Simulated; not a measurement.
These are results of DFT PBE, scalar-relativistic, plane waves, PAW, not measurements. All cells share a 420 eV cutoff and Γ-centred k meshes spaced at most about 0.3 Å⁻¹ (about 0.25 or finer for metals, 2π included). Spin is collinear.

Formation energies are uncorrected and refer to the elements' standard structures at the same level (O₂ as a molecule).

Temperature and zero-point effects are left out. Only the structures computed here compete, so a lower one can exist. These runs have no spin–orbit coupling, which can matter for Ta. The 4f shell of Gd is treated without a Hubbard U, which places its levels poorly. Another magnetic order may lie lower.

A search for GdTa3O gave 4 distinct relaxed structures. Coordination counts Gd or Ta atoms around O (for each partner element, those within 1.25 times its shortest distance or 1.15 times the sum of covalent radii, where it is the nearest in units of that sum or under 1.3). Cells relaxed within their symmetry can be saddle points.

Q: What is the best candidate for GdTa3O?

A: The one with the antiperovskite type, space group Pm-3m (No. 221), reached from: BaCeO3 type (Pm-3m). It has a = 4.422 Å, 17.3 Å³/atom, no gap on the mesh, site moments summing to 1.38 μB/atom. Gd is surrounded by 12 Ta at 3.13 Å; around Ta lie 2 O at 2.21 Å, 4 Gd at 3.13 Å and 8 Ta at 3.13 Å; around O lie 6 Ta at 2.21 Å. Its energy over the elements is −0.38 eV/atom. Whether it is stable depends on the other phases of the system, which aren't compared here. An observed structure of this formula, if there is one, may be missing.

```
CELL_PARAMETERS angstrom
4.42179 0.00000 0.00000
0.00000 4.42179 0.00000
0.00000 0.00000 4.42179
ATOMIC_POSITIONS crystal
Gd 0.00000 0.00000 0.00000
Ta 0.50000 0.50000 0.00000
Ta 0.00000 0.50000 0.50000
Ta 0.50000 0.00000 0.50000
O 0.50000 0.50000 0.50000
```

Q: How much higher is the Cmmm structure with 27.6 Å³/atom and coordination O 2 (reached from: CaTiO3 type (Cmmm))?

A: 2.09 eV/atom. It has no gap on its mesh. It has parallel moments up to 6.9 μB, with smaller opposite ones on Ta.

Q: How much higher is the P-6m2 structure with 22.3 Å³/atom and coordination O 3 (reached from: random cell)?

A: 291 meV/atom. It has no gap on its mesh. It has parallel moments up to 6.7 μB.
